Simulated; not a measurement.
**Structure relaxation of BaBePd**

The calculation used DFT PBE, scalar-relativistic, plane waves, PAW. Cutoff 420 eV, Γ-centred k mesh, Gaussian smearing, no spin polarisation in the final step.

The start puts BaBePd on the sites of a reported CrCoGe cell (P6_3/mmc, No. 194), with Ba in place of Cr, Be in place of Co, Pd in place of Ge, at a guessed volume.

```xyz
6
Lattice="4.7258 0.0000 0.0000 -2.3629 4.0927 0.0000 0.0000 0.0000 5.9419" Properties=species:S:1:pos:R:3 pbc="T T T"
Ba    0.0000    0.0000    0.0000
Ba    0.0000    0.0000    2.9710
Be    0.0000    2.7285    1.4855
Be    2.3629    1.3642    4.4565
Pd    0.0000    2.7285    4.4565
Pd    2.3629    1.3642    1.4855
```

Steps on the 6×6×4 mesh (6 atoms). 12 of 21 steps are shown, and the free energy counts from the last. Trial steps that were taken back and renewals of the plane-wave basis can be among the rows.

| step | ΔF (meV/atom) | V (Å³/atom) | P (GPa) |
| --- | --- | --- | --- |
| 1 | 526.1 | 19.15 | 10.10 |
| 3 | 372.0 | 21.58 | 2.10 |
| 5 | 285.8 | 22.22 | 1.07 |
| 6 | 255.8 | 22.40 | 0.52 |
| 8 | 240.3 | 22.18 | 0.25 |
| 10 | 137.9 | 22.80 | 2.22 |
| 12 | 75.8 | 23.43 | 1.09 |
| 14 | 32.5 | 23.50 | 0.69 |
| 16 | 11.6 | 23.78 | 0.60 |
| 17 | 4.0 | 23.63 | 0.90 |
| 19 | 0.8 | 23.94 | 0.29 |
| 21 | 0.0 | 24.07 | 0.00 |

Steps on the 12×12×4 mesh (6 atoms). 4 of 5 steps are shown, and the free energy counts from the last.

| step | ΔF (meV/atom) | V (Å³/atom) | P (GPa) |
| --- | --- | --- | --- |
| 1 | 2.1 | 24.07 | -0.14 |
| 2 | 0.3 | 23.83 | 0.32 |
| 3 | 0.1 | 24.07 | -0.17 |
| 5 | 0.0 | 23.99 | 0.00 |

A final relaxation ran on a 12×12×4 mesh. The relaxed crystal, P6_3/mmc (No. 194):

```cif
data_structure
_symmetry_space_group_name_H-M 'P6_3/mmc'
_symmetry_Int_Tables_number 194
_cell_length_a 4.1168
_cell_length_b 4.1168
_cell_length_c 9.8057
_cell_angle_alpha 90.000
_cell_angle_beta 90.000
_cell_angle_gamma 120.000
_cell_volume 143.92
loop_
_atom_site_label
_atom_site_type_symbol
_atom_site_symmetry_multiplicity
_atom_site_Wyckoff_symbol
_atom_site_fract_x
_atom_site_fract_y
_atom_site_fract_z
_atom_site_occupancy
Ba1 Ba 2 a 0.00000 0.00000 0.00000 1
Be1 Be 2 c 0.33333 0.66667 0.25000 1
Pd1 Pd 2 d 0.33333 0.66667 0.75000 1
```

| Quantity | Value |
| --- | --- |
| Volume per atom | 23.99 Å³ |
| Density | 5.83 g/cm³ |
| Energy over the elements | -0.23 eV/atom |
| Gap on the 12×12×4 mesh | 0 eV (a metal) |

The zero of energy is the elements' standard structures at the same level; no fitted shifts are applied.

The final run used a 12×12×4 mesh on its 6-atom cell and 0.10 eV smearing. For metals, differences of a few meV/atom aren't resolved.

Symmetry constrained the relaxation, so the result can be a saddle point.

Cost: 3 runs of about 7.2 core-minutes in all, on Arm Neoverse N1 (shared hosts).